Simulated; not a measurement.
# F-GeGe-F chair bilayer (AA) in a perpendicular field

Wanted: the out-of-plane response of the F-GeGe-F chair bilayer (AA). A positive field points along +c.

Method: plane-wave DFT, r2SCAN-D4, built-in PAW.

### 1. The structure

The cell holds 8 atoms: 4 F and 4 Ge. Its edges and angles: a = 3.960 Å, b = 3.960 Å, c = 53.780 Å, α = 90.0°, β = 90.0°, γ = 120.0°. Regions: layer 1: F-GeGe-F chair, 4 atoms (2 F and 2 Ge); layer 2: F-GeGe-F chair, 4 atoms (2 F and 2 Ge). Vacuum lies along c.

### 2. Relaxing the slab

The starting cell is a guess, so the in-plane lattice and the atoms are relaxed first, with the slab cut off from its images along the normal.

Input file input.yaml:

```yaml
crystal:
  lattice:
    - [3.96, 0.0, 0.0]
    - [-1.98, 3.429460599, 0.0]
    - [0.0, 0.0, 53.7800000003]
  atoms:
    - { symbol: F, position: [0.6666666667, 0.3333333333, 0.3941985868] }
    - { symbol: Ge, position: [0.6666666667, 0.3333333333, 0.42711045] }
    - { symbol: Ge, position: [0.3333333333, 0.6666666667, 0.4419858683] }
    - { symbol: F, position: [0.3333333333, 0.6666666667, 0.4748977315] }
    - { symbol: F, position: [0.6666666667, 0.3333333333, 0.5251022685] }
    - { symbol: Ge, position: [0.6666666667, 0.3333333333, 0.5580141317] }
    - { symbol: Ge, position: [0.3333333333, 0.6666666667, 0.57288955] }
    - { symbol: F, position: [0.3333333333, 0.6666666667, 0.6058014132] }
  periodic: [true, true, false]
kpoints:
  mp_grid: { grid: [12, 12, 1] }
hamiltonian:
  xc: r2scan
  dispersion: d4
scf:
  occupations: { method: fermi_dirac, width: 0.05 }
  convergence: { dr2_threshold: 1.0e-09 }
relax:
  f_tol: 0.004
  max_steps: 90
  cell: {}
output:
  write_potential: true
  write_density: true
  volumetric_format: npy
```

Launch:

```bash
dft run input.yaml --threads 4 --pin off --max-ram 12288MiB --backend cpu --events-out ev --progress --plain --runs-dir out
```

Numbers of over 12 decimals in the logs are rounded to 6 here.

The program printed:

```text
Warning: relax.cell: scf.convergence.dr2_threshold = 1e-9 eV is looser than the 1.7501472305e-10 eV advised for a relaxation that steers and ends on the stress (1e-10 eV for each atom of the cell: 8, times the square of relax.cell.stress_2d_tol = 0.05 N/m over 21.4 Å (the atoms' height at the walk's start and 5 Å past either face), 2.339e-2 GPa, over a crystal's default 0.05). What an SCF threshold leaves in a stress goes as its square root, and in the free energy as the threshold itself, and one threshold admits the most on a small cell: [figures from the program's tests cut] Set scf.convergence.dr2_threshold to 1.7501472305e-10 eV or tighter. [rest of the remark cut]
Engine: dft, x86_64-unknown-linux-gnu
Pseudopotentials: kind: paw
Pseudopotential: F, paw, valence charge 7, recommended cutoff 500 eV (meta_gga), F.paw
Pseudopotential: Ge, paw, valence charge 14, recommended cutoff 500 eV (meta_gga), Ge.paw
Functional definition: r2SCAN
  parameter k0 = 0.174
  parameter k1 = 0.065
  parameter a1 = 4.9479
  exchange = r2scan_x(k0 = k0, k1 = k1, a1 = a1)
  correlation = r2scan_c
Crystal: 8 atoms, lattice volume = 730.368 Å³
Basis set: ecut = 500 eV, 18527 PW (Γ), exchange–correlation on 120×120×1600 points (64 copies of the dense FFT grid, shifted against one another)
Bands: 51, of which v1, the nominal top of the filled ones, is band 42 counted from 1 (41 counted from 0)
Symmetry: 12 space group operations
Space group: P-3m1 (ITA 164), of the structure as read, at distance tolerance 9.0e-5 Å
k-points: 19 of 144
Non-local potential: F, projectors of the file, l = 0: 2, l = 1: 2, l = 2: 1
Non-local potential: Ge, projectors of the file, l = 0: 2, l = 1: 2, l = 2: 3, l = 3: 1
PAW form: soft (Blöchl's): semilocal exchange-correlation on the pseudo side does not see the compensation charge
PAW frozen core: F, regenerated for the run's functional (the file was generated under x = pbe(κ = 0.804, μ = 0.219515), c = pbe(β = 0.066725))
PAW frozen core: Ge, regenerated for the run's functional (the file was generated under x = pbe(κ = 0.804, μ = 0.219515), c = pbe(β = 0.066725))
PAW one-centre angular grid: F, 302 points (default); XC on 160 Gauss nodes
PAW one-centre angular grid: Ge, 590 points (default); XC on 160 Gauss nodes
Initial density: superposition of atomic densities (neutral atoms: chi_scale 0, normalization atom), corrected by the library's trained network
Initial wavefunctions: pseudopotential atomic-orbital guess
Functional: x = r2scan, c = r2scan; τ floored in thin density (d = 2e-4 eV/Å³)
SCF iter   1: F=—  HF=-20450.090887 eV  |F-HF|=—  |Δ(HF+E_count)|=         —  Δρ=4.36e-3  dr2=9.42e-2  dr2_τ=1.73e-1  ethr=1.77e-3  ⟨swp⟩=11.2  Hψ=5111  notcnv=0  defer=12
preconditioner: auto → Resta (q_TF=auto, 1.903 Å⁻¹)  ε∞=1.3  [insulator: Δε(μ)=0.964 eV  Ē_g=21.734 eV  σ=0.050 eV  W_gap=1.00  n_scr=86 (ndim 8)  ℏωp=12.6 eV  f_vac=0.778  D(μ)=0.00/eV (n_scr^D=0)  ε∞_Penn≈1.3  vacuum switching on, ρ_ref=3.4e-2 e/Å³]
SCF iter   2: F=—  HF=-20450.183943 eV  |F-HF|=—  |Δ(HF+E_count)|=   9.31e-2  Δρ=2.22e-3  dr2=1.67e-2  dr2_τ=2.01e-3  ethr=1.12e-4  ⟨swp⟩=3.7  Hψ=2373  notcnv=0  defer=57
SCF iter   3: F=—  HF=-20450.187040 eV  |F-HF|=—  |Δ(HF+E_count)|=   3.10e-3  Δρ=1.10e-3  dr2=8.86e-3  dr2_τ=4.46e-4  ethr=1.99e-5  ⟨swp⟩=3.0  Hψ=2024  notcnv=0  defer=57
SCF iter   4: F=—  HF=-20450.187468 eV  |F-HF|=—  |Δ(HF+E_count)|=   4.28e-4  Δρ=5.85e-4  dr2=2.77e-3  dr2_τ=1.42e-4  ethr=1.05e-5  ⟨swp⟩=2.8  Hψ=1538  notcnv=0  defer=57
SCF iter   5: F=—  HF=-20450.187278 eV  |F-HF|=—  |Δ(HF+E_count)|=   1.90e-4  Δρ=1.71e-4  dr2=1.46e-4  dr2_τ=1.40e-5  ethr=3.30e-6  ⟨swp⟩=2.8  Hψ=1259  notcnv=0  defer=57
SCF iter   6: F=—  HF=-20450.187250 eV  |F-HF|=—  |Δ(HF+E_count)|=   2.74e-5  Δρ=4.74e-5  dr2=1.09e-5  dr2_τ=9.14e-7  ethr=1.74e-7  ⟨swp⟩=3.1  Hψ=1689  notcnv=0  defer=57
SCF iter   7: F=—  HF=-20450.187256 eV  |F-HF|=—  |Δ(HF+E_count)|=   6.19e-6  Δρ=1.94e-5  dr2=1.72e-6  dr2_τ=1.31e-7  ethr=1.30e-8  ⟨swp⟩=2.8  Hψ=1807  notcnv=0  defer=57
SCF iter   8: F=—  HF=-20450.187332 eV  |F-HF|=—  |Δ(HF+E_count)|=   7.59e-5  Δρ=5.23e-6  dr2=1.17e-7  dr2_τ=1.36e-8  ethr=2.05e-9  ⟨swp⟩=2.9  Hψ=1769  notcnv=0  defer=57
SCF iter   9: F=—  HF=-20450.187332 eV  |F-HF|=—  |Δ(HF+E_count)|=   1.09e-7  Δρ=1.57e-6  dr2=1.48e-8  dr2_τ=1.50e-9  ethr=1.40e-10  ⟨swp⟩=3.1  Hψ=1946  notcnv=0  defer=57
SCF iter  10: F=-20450.187332 eV  HF=-20450.187332 eV  |F-HF|=4.29e-9  |Δ(HF+E_count)|=   1.15e-8  Δρ=3.40e-7  dr2=4.95e-10  dr2_τ=7.60e-11  ethr=1.19e-12  ⟨swp⟩=9.4  Hψ=7787  notcnv=0
SCF 1 converged in 10 iterations: F = -20450.187332 eV  dr2 = 4.95e-10
  greatest PAW one-centre occupation: 0.998 electrons in one spin orbital (limit 2), on the Ge atom at site 6 (counted from 0), in its partial waves of l = 2
relax step   1: F+E_penalty+E_count = -20450.18733244 eV  Δ(F+E_penalty+E_count) = +0.000e0 eV  max|allowed force component| = 9.460e-1 eV/Å  Δτ_max = 0.0000 Å  P = +5.016 N/m  Ω = 730.368 Å³  fix = [c, alpha, beta]  reactions: c +0.000 N/m  (10 SCF iters, accepted)
Crystal: 8 atoms, lattice volume = 788.234 Å³
Basis set: ecut = 500 eV, 20015 PW (Γ), exchange–correlation on 120×120×1600 points (64 copies of the dense FFT grid, shifted against one another)
Initial density: handed on by an earlier stage of this run
Initial wavefunctions: those handed on with the density
iter 1 solved again at ethr=1.02e-3 eV; its pass at ethr=3.10e-3 eV (dr2=8.55e-1 eV) is discarded
SCF iter   1: F=—  HF=-20449.283771 eV  |F-HF|=—  |Δ(HF+E_count)|=         —  Δρ=1.79e-2  dr2=8.61e-1  dr2_τ=6.77e0  ethr=1.02e-3  ⟨swp⟩=2.3  Hψ=5743  notcnv=0  defer=1
preconditioner: auto → LDOS  [insulator: Δε(μ)=0.275 eV  Ē_g=21.637 eV  σ=0.050 eV  W_gap=0.87  n_scr=98 (ndim 8)  ℏωp=12.1 eV  f_vac=0.801  D(μ)=0.09/eV (n_scr^D=2)  ε∞_Penn≈1.3  β→1.0]
SCF iter   2: F=—  HF=-20450.992157 eV  |F-HF|=—  |Δ(HF+E_count)|=    1.71e0  Δρ=1.76e-2  dr2=1.53e0  dr2_τ=1.16e-1  ethr=1.02e-3  ⟨swp⟩=5.3  Hψ=2370  notcnv=0  defer=1
SCF iter   3: F=—  HF=-20450.557046 eV  |F-HF|=—  |Δ(HF+E_count)|=   4.35e-1  Δρ=2.43e-3  dr2=3.46e-2  dr2_τ=5.76e-3  ethr=1.02e-3  ⟨swp⟩=3.6  Hψ=2322  notcnv=0  defer=65
SCF iter   4: F=—  HF=-20450.549164 eV  |F-HF|=—  |Δ(HF+E_count)|=   7.88e-3  Δρ=9.37e-4  dr2=4.92e-3  dr2_τ=3.55e-4  ethr=4.12e-5  ⟨swp⟩=3.1  Hψ=1785  notcnv=0  defer=65
SCF iter   5: F=—  HF=-20450.549425 eV  |F-HF|=—  |Δ(HF+E_count)|=   2.61e-4  Δρ=5.57e-4  dr2=3.35e-3  dr2_τ=1.43e-4  ethr=5.86e-6  ⟨swp⟩=3.0  Hψ=1921  notcnv=0  defer=65
[...]
relax step  12: F+E_penalty+E_count = -20450.84757847 eV  Δ(F+E_penalty+E_count) = -7.432e-3 eV  max|allowed force component| = 3.450e-2 eV/Å  Δτ_max = 0.0323 Å  P = -0.070 N/m  Ω = 839.984 Å³  energy of the carried Pulay correction = -9.634e-3 eV  fix = [c, alpha, beta]  reactions: c -0.000 N/m  (10 SCF iters, accepted)
relax step  13: F+E_penalty+E_count = -20450.84779665 eV  Δ(F+E_penalty+E_count) = -2.182e-4 eV  max|allowed force component| = 1.840e-3 eV/Å  Δτ_max = 0.0026 Å  P = -0.013 N/m  Ω = 839.016 Å³  energy of the carried Pulay correction = -9.558e-3 eV  fix = [c, alpha, beta]  reactions: c -0.000 N/m  (7 SCF iters, accepted)
Basis set: ecut = 500 eV, 21407 PW (Γ), exchange–correlation on 128×128×1600 points (64 copies of the dense FFT grid, shifted against one another)
Initial wavefunctions: pseudopotential atomic-orbital guess (no wavefunctions were taken with the density)
iter 1 solved again at ethr=2.50e-7 eV; its pass at ethr=3.10e-3 eV (dr2=2.10e-4 eV) is discarded
SCF iter   1: F=—  HF=-20450.840502 eV  |F-HF|=—  |Δ(HF+E_count)|=         —  Δρ=2.78e-4  dr2=2.40e-5  dr2_τ=3.48e-5  ethr=2.50e-7  ⟨swp⟩=5.5  Hψ=9007  notcnv=0
preconditioner: auto → LDOS  [insulator: Δε(μ)=0.376 eV  Ē_g=21.567 eV  σ=0.050 eV  W_gap=0.54  n_scr=108 (ndim 8)  ℏωp=11.7 eV  f_vac=0.818  D(μ)=0.20/eV (n_scr^D=2)  ε∞_Penn≈1.3  β→1.0]
SCF iter   2: F=—  HF=-20450.857202 eV  |F-HF|=—  |Δ(HF+E_count)|=   1.67e-2  Δρ=5.16e-5  dr2=2.14e-5  dr2_τ=6.43e-7  ethr=2.86e-8  ⟨swp⟩=4.0  Hψ=2568  notcnv=0
SCF iter   3: F=—  HF=-20450.857116 eV  |F-HF|=—  |Δ(HF+E_count)|=   8.64e-5  Δρ=3.56e-5  dr2=1.18e-5  dr2_τ=1.17e-6  ethr=2.55e-8  ⟨swp⟩=2.7  Hψ=1953  notcnv=0
SCF iter   4: F=—  HF=-20450.857186 eV  |F-HF|=—  |Δ(HF+E_count)|=   6.97e-5  Δρ=8.26e-6  dr2=3.45e-7  dr2_τ=1.39e-7  ethr=1.41e-8  ⟨swp⟩=3.2  Hψ=1830  notcnv=0
SCF iter   5: F=—  HF=-20450.857255 eV  |F-HF|=—  |Δ(HF+E_count)|=   6.91e-5  Δρ=3.80e-6  dr2=1.14e-7  dr2_τ=7.78e-9  ethr=4.11e-10  ⟨swp⟩=2.9  Hψ=2055  notcnv=0
SCF iter   6: F=—  HF=-20450.857255 eV  |F-HF|=—  |Δ(HF+E_count)|=   3.12e-7  Δρ=1.57e-6  dr2=1.22e-8  dr2_τ=1.32e-9  ethr=1.35e-10  ⟨swp⟩=3.5  Hψ=1910  notcnv=0
SCF iter   7: F=—  HF=-20450.857255 eV  |F-HF|=—  |Δ(HF+E_count)|=   3.55e-8  Δρ=4.24e-7  dr2=1.11e-9  dr2_τ=8.43e-11  ethr=1.45e-11  ⟨swp⟩=2.5  Hψ=1855  notcnv=0
iter 8 met the thresholds in force, and the SCF goes on: an eigenvalue changes by 1.22 meV, over its tolerance of 1.03 meV (output.eigenvalues, Limitations)
SCF iter   8: F=-20450.857255 eV  HF=-20450.857255 eV  |F-HF|=1.26e-8  |Δ(HF+E_count)|=   8.34e-9  Δρ=1.10e-7  dr2=4.92e-11  dr2_τ=1.28e-11  ethr=1.19e-12  ⟨swp⟩=16.4  Hψ=6878  notcnv=0
SCF iter   9: F=-20450.857255 eV  HF=-20450.857255 eV  |F-HF|=4.66e-9  |Δ(HF+E_count)|=   7.72e-9  Δρ=1.74e-8  dr2=1.32e-12  dr2_τ=2.57e-13  ethr=1.00e-12  ⟨swp⟩=6.8  Hψ=5223  notcnv=0
SCF 14 converged in 9 iterations: F = -20450.857255 eV  dr2 = 1.32e-12
relax step  14: F+E_penalty+E_count = -20450.85725502 eV  Δ(F+E_penalty+E_count) = -9.458e-3 eV  max|allowed force component| = 2.452e-3 eV/Å  Δτ_max = 0.0000 Å  P = +0.013 N/m  Ω = 839.016 Å³  fix = [c, alpha, beta]  reactions: c +0.000 N/m  stress off target by 1.32e-2 N/m on what of the cell is left free  SCF on the basis re-selected at this cell (its energy is not comparable with the rows above)  (9 SCF iters)
basis re-selected at this cell: Δ(F+E_penalty+E_count) = -9.458e-3 eV, ΔP = +0.027 N/m vs the last step (what re-selecting the basis moved, of the pressure what is left beyond the Pulay correction that the steps carried, after the strain that the cell walked since its last selection, with what the two solves' SCF thresholds leave and, on support functions, any second-order correction that the steps lacked; it is no measure of the basis error at this ecutwfc). The dense FFT grid was sized anew with the basis: this SCF ran on 32×32×400 points, the steps before it on 30×30×400, so part of this shift can come from that change (see relax.cell in the input reference). [rest of the remark cut]
WARN: The output density's exchange-correlation potential varies sharply where the density is thin. Do not read a vacuum level from v_tot or v_xc, or from such a field of the output density. On a cell that repeats whose density bears no net charge and no dipole along the vacuum's axis use v_es (v_loc + v_h of the components); under efield.dipole_correction with no amplitude use v_es + v_field, which holds any externa [...]
SCF converged after 9 iterations
an eigenvalue changed by more than its tolerance at an iteration that met the thresholds in force, so the SCF went on 1 time: the last check found none over its tolerance
Free energy (F): -20450.857255 eV
Harris-Foulkes:  -20450.857255 eV  (|F-HF|=4.66e-9)
Internal energy: -20450.855577 eV  (E = F + TS)
E sigma→0 (E₀):  -20450.856416 eV
Entropy (-TS):   -0.001678 eV (-0.210 meV/atom)
Fermi energy:    -7.185487 eV
--- Per-component energies (eV) ---
  E_band       = -1996.692466
  E_kinetic    = 1271.912583
  E_local      = -442760.754416  (includes V_loc(G=0)·N_el)
  E_nonlocal   = 1973.139275
  E_hartree    = 219890.307955
  E_xc         = -589.192664
  E_vxc        = -731.547093  (∫ρ·V_xc dr)
  E_paw        = -8949.237506  (= ΣΔE_a)
  E_vpaw       = -1580.203221  (= ΣTr[D̂ρ^β])
  E_aug_tail   = 0.004251  (compensation charges beyond the density's cutoff)
  E_vtau       = 50.140220  (kinetic-family band-sum trace: ∫τ·v_τ [+ j·A + Jᵃ·Aᵃ] dr)
  E_ewald      = 208717.818497
  E_disp       = -0.384922  (pairwise vdW)
  E_core_change = -4.468629  (= ΣΔE_core)
  E_smearing   = -0.001678  (= −TS)
  E_closure    = -0.000000  (closes the sum)
  Σ components = -20450.857255   (vs F -20450.857255, Δ=0.00e0)
--- Forces (eV/Å), atoms counted from 1 ---
  atom   1  F      0.00000000     0.00000000     0.00221841
  atom   2  Ge     0.00000000     0.00000000    -0.00245192
  atom   3  Ge     0.00000000    -0.00000000     0.00112366
  atom   4  F      0.00000000    -0.00000000    -0.00023605
  atom   5  F     -0.00000000     0.00000000     0.00023605
  atom   6  Ge     0.00000000     0.00000000    -0.00112366
  atom   7  Ge     0.00000000    -0.00000000     0.00245192
  atom   8  F      0.00000000    -0.00000000    -0.00221841
  max |Σ_I F_I| component: 2.31e-18 eV/Å
--- 2D stress c σ (N/m, compression-positive) ---
        0.013234      -0.000000      -0.000000
       -0.000000       0.013234      -0.000000
       -0.000000      -0.000000       0.000000
  P = ½ c Tr σ = 0.0132 N/m
--- Band table (eV; the first three rows and the last of 19) ---
  k-point 0: bands = [... 38 lower, -7.4655, -7.4655, -7.2564, -7.2564, -7.1928, -6.8188, -5.0286, -3.9154, ... 5 higher]
  k-point 1: bands = [... 38 lower, -8.3929, -8.2390, -7.5841, -7.3737, -6.1612, -6.0942, -4.8489, -3.8444, ... 5 higher]
  k-point 2: bands = [... 38 lower, -9.4351, -9.1708, -7.8582, -7.6464, -5.5952, -5.3346, -4.5429, -3.6839, ... 5 higher]
  k-point 18: bands = [... 38 lower, -11.0495, -11.0385, -9.5856, -9.4932, -2.5296, -2.5296, -1.5782, -1.5782, ... 5 higher]
  the weakly bound empty levels are not read free of the cell's end (no_gap_told)
--- Relaxed structure (13 steps of the walk, 12 accepted, 1 SCFs on fresh bases) ---
  F+E_penalty+E_count = -20450.85725502 eV   max|allowed force component| = 2.452e-3 eV/Å   (the final SCF, on the basis selected at the relaxed cell)
  cell:  # Å, volume = 839.0158 Å³
    - [4.244332, 0, 0]
    - [-2.122166, 3.675699, 0]
    - [0, 0, 53.7800000003]
  atoms:
    - { symbol: F, position: [0.666667, 0.333333, 0.420817] }
    - { symbol: Ge, position: [0.666667, 0.333333, 0.453355] }
    - { symbol: Ge, position: [0.333333, 0.666667, 0.463409] }
    - { symbol: F, position: [0.333333, 0.666667, 0.496178] }
    - { symbol: F, position: [0.666667, 0.333333, 0.503822] }
    - { symbol: Ge, position: [0.666667, 0.333333, 0.536591] }
    - { symbol: Ge, position: [0.333333, 0.666667, 0.546645] }
    - { symbol: F, position: [0.333333, 0.666667, 0.579183] }
```

Elapsed: 4.8 min, on 4 threads of Intel Xeon Platinum 8375C at 2.90GHz (Ice Lake), shared host; peak memory 3.4 GiB.

Step by step:

```csv
step,energy less that of the first step (eV),largest force component (eV/Å),volume (Å³)
1,0.0000,0.9460,730.37
2,-0.3615,0.6174,788.23
3,-0.4380,0.1522,819.09
4,-0.4607,0.0858,814.05
5,-0.4911,0.0529,813.47
6,-0.5261,0.0975,814.13
7,-0.5582,0.1335,816.58
8,-0.5904,0.1630,821.30
9,-0.6310,0.2715,828.55
10,-0.6528,0.3901,836.78
11,-0.6327,0.6684,848.31
12,-0.6602,0.0345,839.98
13,-0.6605,0.0018,839.02
14*,-0.6699,0.0025,839.02
```

Relaxation steps marked * repeat the geometry before them on a plane-wave basis chosen anew for their cell, so energy and pressure can jump there. Relaxation step 11 was tried and not accepted.

Forces are held to the 12 operations that the run works with; a distortion that breaks them can't arise in this run.

```csv
cell as run,before,after,change
a (Å),3.960,4.244,+7.2 %
b (Å),3.960,4.244,+7.2 %
```

The atoms that moved most (Å, along periodic axes as changes of fractional coordinates times the final cell, across vacuum about the mean position):

| atom | dx | dy | dz | length |
| --- | --- | --- | --- | --- |
| F1 | 0.000 | 0.000 | 1.432 | 1.432 |
| F8 | 0.000 | 0.000 | -1.432 | 1.432 |
| Ge7 | 0.000 | 0.000 | -1.411 | 1.411 |
| Ge2 | 0.000 | 0.000 | 1.411 | 1.411 |
| Ge3 | 0.000 | 0.000 | 1.152 | 1.152 |
| Ge6 | 0.000 | 0.000 | -1.152 | 1.152 |
| F4 | 0.000 | 0.000 | 1.144 | 1.144 |
| F5 | 0.000 | 0.000 | -1.144 | 1.144 |

Final coordinates:

```cif
data_structure
_symmetry_space_group_name_H-M 'P 1'
_symmetry_Int_Tables_number 1
_cell_length_a 4.2443
_cell_length_b 4.2443
_cell_length_c 53.7800
_cell_angle_alpha 90.000
_cell_angle_beta 90.000
_cell_angle_gamma 120.000
_cell_volume 839.02
loop_
_atom_site_label
_atom_site_type_symbol
_atom_site_fract_x
_atom_site_fract_y
_atom_site_fract_z
_atom_site_occupancy
F1 F 0.66667 0.33333 0.42082 1
Ge2 Ge 0.66667 0.33333 0.45336 1
Ge3 Ge 0.33333 0.66667 0.46341 1
F4 F 0.33333 0.66667 0.49618 1
F5 F 0.66667 0.33333 0.50382 1
Ge6 Ge 0.66667 0.33333 0.53659 1
Ge7 Ge 0.33333 0.66667 0.54664 1
F8 F 0.33333 0.66667 0.57918 1
```

This step gave:

```yaml
energy_at_zero_smearing: -20450.8564 eV
```

The lattice constant a goes from 3.960 to 4.244 Å.

[end of part 1 of 3]

[Logs are printed without paths, hosts, clocks, repeated set-up lines and the standing remarks that a program may print on its own settings, such as how far it seeks lower states.]

[Hosts, paths, dates, database ids (printed as entryN), source tags and the programs' standing remarks are cut or masked in the printed files.]

[Maps of the electrostatic potential energy from the program leave out the sawtooth potential of an applied field or a dipole correction, so their vacuum need not be flat; planar profiles and work functions include it.]
